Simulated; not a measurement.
The calculation used DFT PBE, scalar-relativistic, plane waves, PAW. All cells share a 420 eV cutoff and Γ-centred k meshes spaced at most about 0.3 Å⁻¹ (about 0.25 or finer for metals, 2π included). No spin polarisation.

All energies are static (0 K, no zero-point motion).

**Question.** Which of these relaxed structures of SbS₃ is the lowest in energy?
A.

Space group P6/mmm (No. 191). a = 5.521 Å, b = 5.521 Å, c = 3.258 Å, α = 90.00°, β = 90.00°, γ = 120.00°
| atom | site | symmetry | x | y | z |
| --- | --- | --- | --- | --- | --- |
| Sb | 1b | 6/mmm | 0.0000 | 0.0000 | 0.5000 |
| S | 3g | mmm | 0.5000 | 0.0000 | 0.5000 |

B.

Space group P4/mmm (No. 123). a = 4.669 Å, b = 4.669 Å, c = 3.449 Å, α = 90.00°, β = 90.00°, γ = 90.00°
```tsv
atom	site	symmetry	x	y	z
Sb	1a	4/mmm	0.0000	0.0000	0.0000
S	1c	4/mmm	0.5000	0.5000	0.0000
S	2e	mmm.	0.0000	0.5000	0.5000
```

C.

Space group Pm-3m (No. 221). a = 5.060 Å, b = 5.060 Å, c = 5.060 Å, α = 90.00°, β = 90.00°, γ = 90.00°
```
atom  site  symmetry       x       y       z
  Sb    1a      m-3m  0.0000  0.0000  0.0000
   S    3d    4/mm.m  0.5000  0.0000  0.0000
```

D.

Space group I4/mmm (No. 139). a = 3.697 Å, b = 3.697 Å, c = 12.315 Å, α = 90.00°, β = 90.00°, γ = 90.00°
| atom | site | symmetry | x | y | z |
| --- | --- | --- | --- | --- | --- |
| Sb | 2a | 4/mmm | 0.0000 | 0.0000 | 0.0000 |
| S | 2b | 4/mmm | 0.5000 | 0.5000 | 0.0000 |
| S | 4d | -4m2 | 0.5000 | 0.0000 | 0.2500 |

**Answer.** D. The next of these, B, lies 188 meV/atom higher. Forms: D I4/mmm; B P4/mmm; A P6/mmm; C ReO3 type, Pm-3m. Counting S atoms around Sb (those within 1.25 times the shortest such distance or 1.15 times the sum of covalent radii, 1.27 where that leaves under three; a plus sign parts nearer from farther groups; the shortest distance is added where it exceeds 1.18 times the sum of covalent radii): D has Sb 4; B has Sb 8+4 from 2.9 Å; A has Sb 6; C has Sb 6. All come from invented guesses. The lowest form computed isn't among them: it has space group Im-3m (No. 229), 20.9 Å³/atom and lies 151 meV/atom below the best shown. Even the lowest of the cells shown lies +0.43 eV/atom against the elements.

The k mesh leaves some 4 meV/atom of noise in the energy of each metallic cell. No dispersion correction is applied, so the spacing and binding between layers, chains or molecules are poorly described (I4/mmm), and this can change margins and order among such cells. Spin–orbit coupling, which can matter for Sb, is left out. In I4/mmm, P4/mmm, P6/mmm, Pm-3m an odd number of electrons in the primitive cell allows no gap without spin; a larger cell or a magnetic state could open one. Cells relaxed within their symmetry can be saddle points. Some types were kept out of the candidates beforehand, so the set may lack a known form.
